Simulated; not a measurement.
All numbers below come from DFT PBE, scalar-relativistic, plane waves, PAW. Cutoff 420 eV, Γ-centred meshes of about 0.25 Å⁻¹ or finer for metals and 0.3 Å⁻¹ for insulators (2π included), Gaussian smearing. No spin polarisation.

All energies are static (0 K, no zero-point motion).

Two relaxed structures of Sr₂Al₂O:

A. Space group Pbam (No. 55), orthorhombic, a = 5.363 Å, b = 11.268 Å, c = 3.837 Å. Sr is surrounded by 2 O at 2.70 Å, 6 Al at 3.29–3.35 Å, 2 Al at 3.56 Å and 5 Sr at 3.71–3.84 Å; around Al lie 1 O at 1.93 Å, 1 Al at 3.10 Å, 6 Sr at 3.29–3.35 Å and 2 Sr at 3.56 Å; O is surrounded by 2 Al at 1.93 Å and 4 Sr at 2.70 Å.

B. Space group R-3m (No. 166), trigonal, a = 4.231 Å, c = 23.442 Å. Around Sr lie 3 O at 2.82 Å, 6 Al at 3.46–3.53 Å, 3 Sr at 3.72 Å and 6 Sr at 4.23 Å; Al has 3 Al at 2.44 Å and 6 Sr at 3.46–3.53 Å; O is surrounded by 6 Sr at 2.82 Å.

Question: Which is lower in energy, and by how much?

Answer: A is lower, by 58 meV/atom. A has space group Pbam (No. 55), 23.2 Å³/atom and no gap on its mesh; B has space group R-3m (No. 166), 24.2 Å³/atom and no gap. The denser one is the lower, and pressure would at first widen the difference. Both come from trial cells of a structure search, whose lowest cell (P2/m, 27.2 Å³/atom) lies 26 meV/atom below the lower of the two.

Trial moments fell under 0.15 μB along the way in Pbam and R-3m; another start might hold them. With atoms moved at random, B (by 84 meV/atom) fell into a lower structure. A had no clear such test and can be a saddle point. Some candidate types were left out of the draw beforehand, so a known form may be missing.

Wall time of the runs with 5 to 10 atoms in the input, where recorded: PBE single point (4 runs), 7.7 to 17 s each; PBE cell relaxation (3 runs), 75 s to 4.9 min each. They ran on one thread of AMD EPYC 9R45 (Zen 5). Launch command: `dft run input.yaml --threads 1 --pin off --max-ram 2560MiB --backend cpu --events-out ev --progress --plain --runs-dir out`. The times give a sense of scale, and aren't a controlled comparison. The hosts were shared, and the program was a development build.
